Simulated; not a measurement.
The calculation used DFT PBE, scalar-relativistic, plane waves, PAW. All cells share a 420 eV cutoff and Γ-centred k meshes spaced at most about 0.3 Å⁻¹ (about 0.25 or finer for metals, 2π included). Spin is collinear in cells that carry moments; the others ran without spin or lost their moments.

Each guess is relaxed in cell and atoms at zero pressure, on a coarse mesh first where it starts far from rest and then on a converged one. The steps can't lower the symmetry of the start, but it can rise. Energies are static (0 K, no zero-point motion).

Two unrelaxed guesses for CaZr2N3:

A.

```xyz
6
Lattice="5.1324 0.0000 0.0000 -2.5662 4.4448 0.0000 0.0000 0.0000 3.9819" Properties=species:S:1:pos:R:3 pbc="T T T"
Ca    0.0000    0.0000    0.0000
Zr    0.0000    2.9632    0.0000
Zr    2.5662    1.4816    0.0000
N     2.5662    0.0000    1.9910
N     1.2831    2.2224    1.9910
N    -1.2831    2.2224    1.9910
```

B.

```xyz
6
Lattice="4.2396 0.0000 0.0000 0.0000 4.2396 0.0000 0.0000 0.0000 5.2206" Properties=species:S:1:pos:R:3 pbc="T T T"
Ca    0.0000    0.0000    2.6103
Zr    2.1198    2.1198    0.0000
Zr    0.0000    0.0000    0.0000
N     2.1198    2.1198    2.6103
N     0.0000    2.1198    0.0000
N     2.1198    0.0000    0.0000
```

Task: Do they relax into the same structure? If not, which is lower?

Result: No. A ends lower, by 0.75 eV/atom. A: P6/mmm at 15.1 Å³/atom → P6/mmm at 14.3 Å³/atom; B: P4/mmm at 15.6 Å³/atom → P4/mmm at 17.8 Å³/atom. Counting N atoms around Ca and Zr (those within 1.25 times the shortest such distance or 1.15 times the sum of covalent radii; a plus sign parts nearer from farther groups; the shortest distance is added where it is long for a bond), the end of A has Ca 12 from 3.2 Å, Zr 6 and the end of B has Ca 4+8 from 3.0 Å, Zr 4. End of A. Conventional cell: a = 5.778 Å, c = 2.974 Å. Ca has 2 Ca at 2.97 Å, 12 N at 3.25 Å and 6 Zr at 3.34 Å; Zr has 6 N at 2.23 Å, 2 Zr at 2.97 Å, 3 Zr at 3.34 Å and 3 Ca at 3.34 Å; N is surrounded by 4 Zr at 2.23 Å, 6 N at 2.89–2.97 Å and 4 Ca at 3.25 Å. End of B. Conventional cell: a = 4.309 Å, c = 5.767 Å. Around Ca lie 2 Zr at 2.88 Å, 4 N at 3.05 Å and 8 N at 3.60 Å; Zr on its first site is surrounded by 4 N at 2.15 Å, 2 N at 2.88 Å and 4 Zr at 3.05 Å; around N on a site of symmetry mmm lie 4 Zr at 2.15 Å; 2 more sites not described.

Ends held by symmetry can be saddle points. Neither end is the lowest form computed: that has space group Cmmm (No. 65) and lies 239 meV/atom below the better end. A magnetic state wasn't ruled out in cells without spin, among them P6/mmm. The magnetic state reached may not be the lowest. Some types were kept out of the candidates beforehand, so the set may lack a known form.
